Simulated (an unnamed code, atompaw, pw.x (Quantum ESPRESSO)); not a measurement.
iridium (Ir): does the PAW (atompaw) potential hold in the solid?

atompaw 4.2.0.5 input, output lines left out:

```
Ir 77
GGA-PBE scalarrelativistic loggrid 2001 logderivrange -2 5 176
6 6 5 4 0 0
6 0 1
6 1 0
5 2 8
0 0 0
c
c
c
c
c
v
c
c
c
c
v
c
c
v
c
2
2.85 2.55 2.65 2.45
y
0.45
n
y
0.75
n
y
1.1
n
custom rrkj vanderbiltortho besselshape
3 1 troulliermartins
2.85
2.85
2.85
2.70
2.40
1.52
```

Atomic tests: cutoffs needed: 18 Ry and 30 Ry (the cutoffs (Ry, on a coarse ladder) from which the occupation-weighted sum of valence levels, in a spherical-Bessel basis at the reference potential, stays within 10 and 1 mRy of its value at 400 Ry); ghost test: no extra level below or beside the all-electron valence levels (s, p, d, f tested) (spherical-Bessel basis up to 400 Ry, 20 bohr box); lowest eigenvalue of the overlap operator: 0.10 (d channel).

Crystal test: sc Ir in pw.x 7.5, no spin, 13³ k-points, Fermi–Dirac smearing 0.01 Ry, cutoffs 40/400 Ry. The reference is all-electron LAPW (unnamed code) with the same functional, mesh and smearing; V0 and B0 come from Birch–Murnaghan fits to the pressures at five volumes. Errors are pseudo minus all-electron; Δ is the rms difference of the E(V) curves that follow from these fits, minima aligned, over ±6 % about the mean V0. Mesh and smearing are coarse, so the numbers serve the comparison and aren't converged zero-temperature values; the lattice is a test structure that the element need not adopt.

| V (Å³/atom) | P all-electron (GPa) | P pseudo (GPa) |
| --- | --- | --- |
| 16.105 | 15.75 | 14.61 |
| 16.529 | 7.96 | 6.88 |
| 16.953 | 1.24 | 0.21 |
| 17.377 | -4.54 | -5.53 |
| 17.801 | -9.51 | -10.42 |

All-electron: a0 = 2.573 Å (V0 = 17.04 Å³/atom), B0 = 242.7 GPa.

Pseudopotential: mean pressure error (GPa): -1.03; a0 (Å): 2.570; a0 error (%): -0.14; B0 error (%): +1.2; Δ (meV/atom): 3.8. The largest radius (2.85 bohr) exceeds half the bond length (2.43 bohr), so the spheres overlap, which is one possible source of error among others. The logarithmic derivative shows an extra or strongly shifted pseudo pole above the reference energy (s near 0.82 Ry).

**Question.** At the middle volume, how do free energy and pressure move when the wave cutoff is lowered (ecutrho held at 400 Ry)?

**Answer.**

```csv
cutoff (Ry),shift of F (meV/atom),shift of P (GPa)
18,+275.6,+2.01
24,+167.6,+1.66
32,+28.4,-0.57
```

Input at the middle volume:

```
&control
  calculation='scf', prefix='x', pseudo_dir='./', outdir='./tmp', tstress=.true., disk_io='none'
/
&system
  ibrav=0, nat=1, ntyp=1, ecutwfc=40, ecutrho=400, nbnd=12,
  occupations='smearing', smearing='fd', degauss=0.01
/
&electrons
  conv_thr=1e-09, mixing_beta=0.4, electron_maxstep=70
/
ATOMIC_SPECIES
Ir 1.0 Ir.UPF
CELL_PARAMETERS angstrom
  2.56890979 0.00000000 0.00000000
  0.00000000 2.56890979 0.00000000
  0.00000000 0.00000000 2.56890979
ATOMIC_POSITIONS crystal
Ir 0.0000 0.0000 0.0000
K_POINTS automatic
13 13 13 0 0 0
```

```bash
pw.x < Ir.scf.in > Ir.scf.out
```

Lines of the output:

```
Message from routine setup:
     using ibrav=0 with symmetry is DISCOURAGED, use correct ibrav instead
     lattice parameter (alat)  =       4.8545  a.u.
     unit-cell volume          =     114.4045 (a.u.)^3
     number of electrons       =         9.00
     number of Kohn-Sham states=           12
     kinetic-energy cutoff     =      40.0000  Ry
     charge density cutoff     =     400.0000  Ry
     scf convergence threshold =      1.0E-09
     Exchange-correlation= SLA PW PBX PBC
     number of k points=    84  Fermi-Dirac smearing, width (Ry)=  0.0100
     iteration #  1     ecut=    40.00 Ry     beta= 0.40
     total energy              =    -721.46484604 Ry
     estimated scf accuracy    <       0.09356912 Ry
     iteration #  2     ecut=    40.00 Ry     beta= 0.40
     total energy              =    -721.47268457 Ry
     estimated scf accuracy    <       0.00809981 Ry
     iteration #  3     ecut=    40.00 Ry     beta= 0.40
     total energy              =    -721.47415929 Ry
     estimated scf accuracy    <       0.00016718 Ry
     iteration #  4     ecut=    40.00 Ry     beta= 0.40
     total energy              =    -721.47431092 Ry
     estimated scf accuracy    <       0.00008483 Ry
     iteration #  5     ecut=    40.00 Ry     beta= 0.40
     total energy              =    -721.47431770 Ry
     estimated scf accuracy    <       0.00000218 Ry
     iteration #  6     ecut=    40.00 Ry     beta= 0.40
     total energy              =    -721.47431866 Ry
     estimated scf accuracy    <       0.00000022 Ry
     iteration #  7     ecut=    40.00 Ry     beta= 0.40
     the Fermi energy is    15.3894 ev
!    total energy              =    -721.47431870 Ry
     estimated scf accuracy    <          1.2E-10 Ry
     smearing contrib. (-TS)   =      -0.00712949 Ry
     convergence has been achieved in   7 iterations
          total   stress  (Ry/bohr**3)                   (kbar)     P=        2.10
     Message from routine punch:
     Nothing written, as per user request (disk_io='none')
```

The run at the middle volume (84 k-points, 7 iterations) took about 6.7 s on one core of a shared host (Intel(R) Xeon(R) 6975P-C, 192 threads, 744 GiB, load 118).
